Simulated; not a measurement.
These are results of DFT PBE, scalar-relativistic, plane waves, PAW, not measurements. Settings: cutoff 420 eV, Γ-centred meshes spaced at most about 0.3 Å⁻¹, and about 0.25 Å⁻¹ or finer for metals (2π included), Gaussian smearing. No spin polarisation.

Each guess is relaxed in cell and atoms at zero pressure, on a coarse mesh first where it starts far from rest and then on a converged one. The steps can't lower the symmetry of the start, but it can rise. Energies are static (0 K, no zero-point motion).

Two unrelaxed guesses for Al₃GaIr:

A.

```xyz
5
Lattice="4.1130 0.0000 0.0000 0.0000 4.1130 0.0000 0.0000 0.0000 4.1130" Properties=species:S:1:pos:R:3 pbc="T T T"
Al    2.0565    0.0000    2.0565
Al    0.0000    2.0565    2.0565
Al    2.0565    2.0565    0.0000
Ga    0.0000    0.0000    0.0000
Ir    2.0565    2.0565    2.0565
```

B.

```xyz
5
Lattice="4.1612 0.0000 0.0000 -2.0806 3.6037 0.0000 0.0000 0.0000 6.5664" Properties=species:S:1:pos:R:3 pbc="T T T"
Al    0.0000    0.0000    0.0295
Al    0.0000    2.4025    2.3963
Al    2.0806    1.2012    4.1097
Ga    2.0806    1.2012    1.4779
Ir    0.0000    2.4025    5.1195
```

Question: Which guess leads to the lower structure, and by how much?

Answer: B ends lower, by 227 meV/atom. A: Pm-3m at 13.9 Å³/atom → Pm-3m (antiperovskite type) at 21.7 Å³/atom; B: P3m1 at 19.7 Å³/atom → P3m1 at 16.7 Å³/atom. Counting all near atoms (those within 1.25 times the shortest distance at each site; a plus sign parts nearer from farther groups; a slash parts the counts of unlike sites), the end of A has Al 2, Ga 12+8, Ir 6 and the end of B has Al 8/3+6/11, Ga 11, Ir 11. End of A. Conventional cell: a = 4.769 Å. Around Al lie 2 Ir at 2.38 Å, 4 Ga at 3.37 Å and 8 Al at 3.37 Å; Ga is surrounded by 12 Al at 3.37 Å; Ir has 6 Al at 2.38 Å. End of B. Conventional cell: a = 4.329 Å, c = 5.146 Å. Around Al on its first site lie 3 Ir at 2.50 Å, 3 Al at 2.80 Å and 3 Ga at 2.85 Å; around Ga lie 8 Al at 2.51–2.85 Å and 3 Ir at 2.92 Å; around Ir lie 8 Al at 2.50–2.74 Å and 3 Ga at 2.92 Å; 2 more sites not described.

Cells without such a test can be saddle points. Shaken at random and relaxed again, the end of B falls into a cell with space group Cm (No. 8), 62 meV/atom lower and the lowest form computed, so it is a saddle point or a shallow minimum. Spin–orbit coupling, which can matter for Ir, is left out. Some structure types and database cells were kept out of the candidates from the start, so a known form may be missing.
